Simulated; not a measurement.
Method: DFT PBE, scalar-relativistic, plane waves, PAW. All cells share a 420 eV cutoff and Γ-centred k meshes spaced about 0.3 Å⁻¹ or finer (0.25 for metals, 2π included). No spin polarisation in the final relaxations.

All energies are static (0 K, no zero-point motion). All come from trial cells, and lower structures may exist.

**Question.** Order these relaxed structures of Be₃CdS₄ by energy, lowest first, with the energy over the lowest of them.
A.

```
Be Cd S
1.0
     5.15147    0.00000    0.00000
     0.00000    5.15147    0.00000
     0.00000    0.00000    5.15147
Be Cd S
3 1 4
Direct
  0.00000 0.50000 0.50000
  0.50000 0.00000 0.50000
  0.50000 0.50000 0.00000
  0.00000 0.00000 0.00000
  0.72556 0.72556 0.27444
  0.27444 0.27444 0.27444
  0.72556 0.27444 0.72556
  0.27444 0.72556 0.72556
```

B.

```
Be Cd S
1.0
     7.26170    0.00000    0.00000
     0.00000    6.24968    0.00000
     0.00000    0.00000    5.94462
Be Cd S
6 2 8
Direct
  0.50000 0.81517 0.99951
  0.74951 0.33926 0.99921
  0.25049 0.33926 0.99921
  0.00000 0.18483 0.49951
  0.24951 0.66074 0.49921
  0.75049 0.66074 0.49921
  0.50000 0.16168 0.50437
  0.00000 0.83832 0.00437
  0.50000 0.78358 0.35755
  0.77847 0.35283 0.35673
  0.22153 0.35283 0.35673
  0.50000 0.15400 0.92669
  0.00000 0.21642 0.85755
  0.27847 0.64717 0.85673
  0.72153 0.64717 0.85673
  0.00000 0.84600 0.42669
```

C.

```
Be Cd S
1.0
     3.57264    0.00000    0.00000
     0.00000    3.57264    0.00000
     0.00000    0.00000   10.59764
Be Cd S
3 1 4
Direct
  0.50000 0.50000 0.27586
  0.00000 0.00000 0.50000
  0.50000 0.50000 0.72414
  0.00000 0.00000 0.00000
  0.50000 0.00000 0.16713
  0.50000 0.00000 0.61177
  0.00000 0.50000 0.38823
  0.00000 0.50000 0.83287
```

**Answer.** B (0 meV/atom), C (16 meV/atom), A (58 meV/atom). Forms: B Be and Cd ordered on wurtzite sites, Pmn2_1; C Be and Cd ordered on zinc blende sites, P-4m2; A Be and Cd ordered on zinc blende sites, P-43m. Counting S atoms around Be and Cd (those within 1.25 times the shortest such distance or 1.15 times the sum of covalent radii, 1.27 where that leaves under three): B has Be 4, Cd 4; C has Be 4, Cd 4; A has Be 4, Cd 4.

With atoms moved at random, Pmn2_1 and P-4m2 came back. Without a clear test, and held by symmetry: P-43m. Some types were kept out of the candidates beforehand, so the set may lack a known form.

Cost: 6 of the runs behind this (PBE cell relaxation; inputs of 8 to 16 atoms) took 6.9 s to 4 min of wall time each (median 53 s), on one thread of AMD EPYC 7R43 (Zen 3). Launch command: `dft run input.yaml --threads 1 --pin off --max-ram 2560MiB --backend cpu --events-out ev --progress --plain --runs-dir out`. The hosts were shared, and the program was a development build.
